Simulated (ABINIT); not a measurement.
# Cs2LiP (P-1) in ABINIT: single point with RPBE

Aim: the single point of Cs2LiP with RPBE.

All numbers are computed with ABINIT 10.8.3 (patched build); they aren't measurements. Logs are shortened: lines on timing, memory, paths and dates and some standing lists are left out, and cuts for length are marked. The log counts tension as positive stress, the text compression.

### Step 1. The cell of the first run

The typed cell holds 4 atoms: a = 4.892 Å, b = 4.761 Å, c = 6.182 Å, α = 90.27°, β = 89.96°, γ = 93.00°.

The cell was built by a generator and needn't be a form met in nature.

### Step 2. Single point, RPBE (cell strained at random)

Input file run.abi:

```
# Pseudopotentials
pp_dirpath "./"
pseudos "Cs.GGA_PBE-JTH.xml, Li.GGA_PBE-JTH.xml, P.GGA_PBE-JTH.xml"

# Structure
acell 3*1.0 Angstrom
rprim
     3.3710610000    -3.5451520000     0.0020040000
     3.2738450000     3.4565700000    -0.0114670000
    -0.0089760000    -0.0116440000     6.1817320000
ntypat 3
znucl 55 3 15
natom 4
typat 1 1 2 3
xred
     0.0000000000     0.0000000000     0.0000000000
     0.5000000000     0.5000000000     0.5000000000
     0.0000000000     0.0000000000     0.5000000000
     0.5000000000     0.5000000000     0.0000000000
chkprim 0
chksymtnons 0
tolsym 1.0e-6

# Plane-wave basis
ecut 16.0
pawecutdg 32.0
pawxcdev 0

# k points
kptopt 1
ngkpt 4 4 4
nshiftk 1
shiftk 0.0 0.0 0.0

# Exchange and correlation
ixc 15

# Bands and occupations
nband 17
occopt 3
tsmear 0.05 eV

# SCF cycle
nstep 100
tolvrs 1.0e-9

# Output
iomode 3
prtwf 0
prtden 0
prteig 0
prtebands 0
enunit 2
prtvol 2
```

Potentials or basis: JTH PAW PBE v2.0.

Launch:

```bash
$ abinit run.abi > log 2>&1
```

run.abo:

```text
.Version 10.8.3 of ABINIT
 Symmetries : space group P-1 (#  2); Bravais aP (primitive triclinic)
================================================================================
 Values of the parameters that define the memory need of the present run
     intxc =       0    ionmov =       0      iscf =      17    lmnmax =      18
     lnmax =       6     mgfft =      45  mpssoang =       3    mqgrid =    3001
     natom =       4  nloc_mem =       2    nspden =       1   nspinor =       1
    nsppol =       1      nsym =       2    n1xccc =       1    ntypat =       3
    occopt =       3   xclevel =       2
       mpw =        2977          nfft =       58320          nkpt =          36
 PAW method is used; the additional fine FFT grid is defined by:
   mgfftf=        60    nfftf =    138240
================================================================================
================================================================================

--------------------------------------------------------------------------------
------------- Echo of variables that govern the present computation ------------
--------------------------------------------------------------------------------
 -outvars: echo values of preprocessed input variables --------
            acell      1.8897261259E+00  1.8897261259E+00  1.8897261259E+00 Bohr
              amu      1.32905430E+02  6.94100000E+00  3.09737620E+01
          chkprim           0
      chksymtnons           0
             ecut      1.60000000E+01 Hartree
           enunit           2
              ixc          15
         kptrlatt        4    0    0      0    4    0      0    0    4
          kptrlen      3.59871090E+01
            natom           4
            nband          17
            ngfft          36      36      45
          ngfftdg          48      48      60
             nkpt          36
            nstep         100
             nsym           2
           ntypat           3
           occopt           3
        pawecutdg      3.20000000E+01 Hartree
         pawxcdev           0
           prtden           0
        prtebands           0
           prteig           0
           prtvol           2
            prtwf           0
            rprim      3.3710610000E+00 -3.5451520000E+00  2.0040000000E-03
                       3.2738450000E+00  3.4565700000E+00 -1.1467000000E-02
                      -8.9760000000E-03 -1.1644000000E-02  6.1817320000E+00
          spgroup           2
           tolsym      1.00000000E-06
           tolvrs      1.00000000E-09
           tsmear      1.83746611E-03 Hartree
            typat      1  1  2  3
           useylm           1
           xangst      0.0000000000E+00  0.0000000000E+00  0.0000000000E+00
                       3.3179650000E+00 -5.0113000000E-02  3.0861345000E+00
[... 750 lines left out ...]
  -6.24102   -4.60346    1.07018    1.33330    2.26903    2.56921    3.46741    3.85306
   3.89108
 kpt#  34, nband= 17, wtk=  0.01563, kpt=  0.0000  0.5000  0.5000 (reduced coord)
 -46.71545  -20.13380  -19.50324   -8.06819   -7.57321   -7.07530   -6.72338   -6.33572
  -6.15684   -4.27961    0.81698    0.88256    1.53219    2.39677    3.53185    3.76386
   3.87466
 kpt#  35, nband= 17, wtk=  0.03125, kpt=  0.2500  0.5000  0.5000 (reduced coord)
 -46.71541  -20.12792  -19.49786   -7.92410   -7.50059   -7.21813   -6.79119   -6.41008
  -6.31618   -4.55017    1.09887    1.39316    1.84916    2.96159    3.01299    3.94336
   3.98287
 kpt#  36, nband= 17, wtk=  0.01563, kpt=  0.5000  0.5000  0.5000 (reduced coord)
 -46.71540  -20.12202  -19.49247   -7.74143   -7.41777   -7.34302   -6.87869   -6.54008
  -6.45414   -4.79033    1.28209    1.98949    2.21976    2.71628    3.61005    3.95724
   4.10004
 Total charge density [el/Bohr^3]
)     Maximum=    1.5549E+00  at reduced coord.    0.0000    0.0000    0.5000
)Next maximum=    1.4310E+00  at reduced coord.    0.0000    0.9792    0.5000
)     Minimum=   -1.7740E-02  at reduced coord.    0.5000    0.5000    0.0000
)Next minimum=   -1.0175E-02  at reduced coord.    0.5000    0.4792    0.0000
   Integrated=    2.6000E+01

--- !EnergyTerms
iteration_state     : {dtset: 1, }
comment             : Components of total free energy in Hartree
kinetic             :  1.47782882439519E+01
hartree             :  8.22521006798666E+00
xc                  : -2.75358273991902E+01
Ewald energy        : -4.20083882938985E+01
psp_core            :  2.99218130456972E+00
local_psp           : -2.52990714085905E+01
PAW spherical_terms :  1.39442751421053E+01
internal            : -5.49033323430656E+01
'-kT*entropy'       : -1.37269142216542E-03
total_energy        : -5.49047050344877E+01
total_energy_eV     : -1.49403313541510E+03
...

--- !EnergyTermsDC
iteration_state     : {dtset: 1, }
comment             : '"Double-counting" decomposition of free energy'
band_energy         : -9.40679109739902E+00
Ewald energy        : -4.20083882938985E+01
psp_core            :  2.99218130456972E+00
xc_dc               : -2.24145111425061E+01
PAW spherical_terms :  1.59341757764719E+01
internal            : -5.49033334527620E+01
'-kT*entropy'       : -1.37269142216542E-03
total_energy_dc     : -5.49047061441841E+01
total_energy_dc_eV  : -1.49403316561148E+03
...

--- !EnergyTermsWithPAWCore
iteration_state     : {dtset: 1, }
comment             : 'Components of total free energy, including PAW core contributions'
Total energy        : -1.59242853556666E+04
Total energy DC     : -1.59242853567763E+04
Total energy (eV)   : -4.33321879504263E+05
Total energy DC (eV): -4.33321879534459E+05
...

 Cartesian components of stress tensor (hartree/bohr^3)
  sigma(1 1)= -1.83627901E-04  sigma(3 2)=  1.89137030E-06
  sigma(2 2)= -1.47474546E-04  sigma(3 1)=  1.69272489E-06
  sigma(3 3)= -2.40351772E-04  sigma(2 1)=  4.04112824E-06

-Cartesian components of stress tensor (GPa)         [Pressure=  5.6043E+00 GPa]
- sigma(1 1)= -5.40251936E+00  sigma(3 2)=  5.56460355E-02
- sigma(2 2)= -4.33885094E+00  sigma(3 1)=  4.98016858E-02
- sigma(3 3)= -7.07139328E+00  sigma(2 1)=  1.18894098E-01

== END DATASET(S) ==============================================================
================================================================================

 -outvars: echo values of variables after computation  --------
            acell      1.8897261259E+00  1.8897261259E+00  1.8897261259E+00 Bohr
           etotal     -5.4904706144E+01
            fcart     -0.0000000000E+00 -0.0000000000E+00 -0.0000000000E+00
                      -0.0000000000E+00 -0.0000000000E+00 -0.0000000000E+00
                      -0.0000000000E+00 -0.0000000000E+00 -0.0000000000E+00
                      -0.0000000000E+00 -0.0000000000E+00 -0.0000000000E+00
            rprim      3.3710610000E+00 -3.5451520000E+00  2.0040000000E-03
                       3.2738450000E+00  3.4565700000E+00 -1.1467000000E-02
                      -8.9760000000E-03 -1.1644000000E-02  6.1817320000E+00
           strten     -1.8362790076E-04 -1.4747454607E-04 -2.4035177230E-04
                       1.8913703030E-06  1.6927248944E-06  4.0411282402E-06
           xangst      0.0000000000E+00  0.0000000000E+00  0.0000000000E+00
                       3.3179650000E+00 -5.0113000000E-02  3.0861345000E+00
                      -4.4880000000E-03 -5.8220000000E-03  3.0908660000E+00
                       3.3224530000E+00 -4.4291000000E-02 -4.7315000000E-03
             xred      0.0000000000E+00  0.0000000000E+00  0.0000000000E+00
                       5.0000000000E-01  5.0000000000E-01  5.0000000000E-01
                       5.9328745095E-21 -1.1901227557E-19  5.0000000000E-01
                       5.0000000000E-01  5.0000000000E-01  1.0726558477E-19
 Calculation completed.
```

It took 46 s on 1 thread of Intel Xeon 6975P-C (Granite Rapids), shared host; peak memory 0.17 GiB.

Results:

```yaml
Free_energy: -1494.0332 eV
Pressure: 5.6 GPa
Band_gap_on_the_k_mesh: none (metal or under the smearing width)
Valence_electrons_inside_the_program's_atomic_spheres: Cs 5.37, 5.36; Li 2.04; P 1.54
```

Stress tensor (GPa, compression positive):
```
 5.40 -0.12 -0.05
-0.12  4.34 -0.06
-0.05 -0.06  7.07
```

Caveat: the PAW data sets were made with another functional, which shifts forces and pressure a little.
